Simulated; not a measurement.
Level of theory: DFT PBE, scalar-relativistic, plane waves, PAW. Settings: cutoff 420 eV, Γ-centred meshes spaced at most about 0.3 Å⁻¹, and about 0.25 Å⁻¹ or finer for metals (2π included), Gaussian smearing. Spin is collinear.

All energies are static (0 K, no zero-point motion).

Compare these two cells of AlPtC4N4, each relaxed at this level.

1. (parallel moments up to 0.5 μB)

```
Al C Pt N
1.0
     6.01280    0.00000    0.00000
     0.00000    6.01280    0.00000
     0.00000    0.00000    6.01280
Al C Pt N
1 4 1 4
Cartesian
  0.0000 0.0000 0.0000
  1.1352 1.1352 1.1352
  1.1352 4.8776 4.8776
  4.8776 1.1352 4.8776
  4.8776 4.8776 1.1352
  3.0064 3.0064 3.0064
  1.8093 1.8093 1.8093
  1.8093 4.2035 4.2035
  4.2035 1.8093 4.2035
  4.2035 4.2035 1.8093
```

2. (parallel moments up to 0.3 μB)

```
Al C Pt N
1.0
     5.78290    0.00000    0.00000
     0.00000    5.78290    0.00000
     0.00000    0.00000    5.78290
Al C Pt N
1 4 1 4
Direct
  0.50000 0.50000 0.50000
  0.19858 0.19858 0.19858
  0.19858 0.80142 0.80142
  0.80142 0.19858 0.80142
  0.80142 0.80142 0.19858
  0.00000 0.00000 0.00000
  0.31636 0.31636 0.31636
  0.31636 0.68364 0.68364
  0.68364 0.31636 0.68364
  0.68364 0.68364 0.31636
```

Question: Which arrangement of the elements on these sites is preferred, and by what margin?

Answer: Cell 2 is lower, by 0.35 eV/atom. The two share one framework of sites and differ in which element sits where. Cell 1 has space group P-43m (No. 215), 21.7 Å³/atom and no gap on its mesh; cell 2 has space group P-43m (No. 215), 19.3 Å³/atom and no gap. The shortest distance is 1.17 Å (C–N) in cell 1 and 1.18 Å (C–N) in cell 2. The denser one is the lower, and pressure would at first widen the difference. Even the lower one lies +0.18 eV/atom against the reference forms of the elements (uncorrected), so neither is stable at this level. In cell 1, Al has 4 C at 1.97 Å; C is surrounded by 1 N at 1.17 Å and 1 Al at 1.97 Å; Pt has 4 N at 2.07 Å; around N lie 1 C at 1.17 Å and 1 Pt at 2.07 Å. In cell 2, around Al lie 4 N at 1.84 Å; around C lie 1 N at 1.18 Å and 1 Pt at 1.99 Å; Pt is surrounded by 4 C at 1.99 Å; N is surrounded by 1 C at 1.18 Å and 1 Al at 1.84 Å. Both come from invented guesses.

These runs have no spin–orbit coupling, which can matter for Pt. The magnetic state reached may not be the lowest. Cells relaxed within their symmetry can be saddle points.
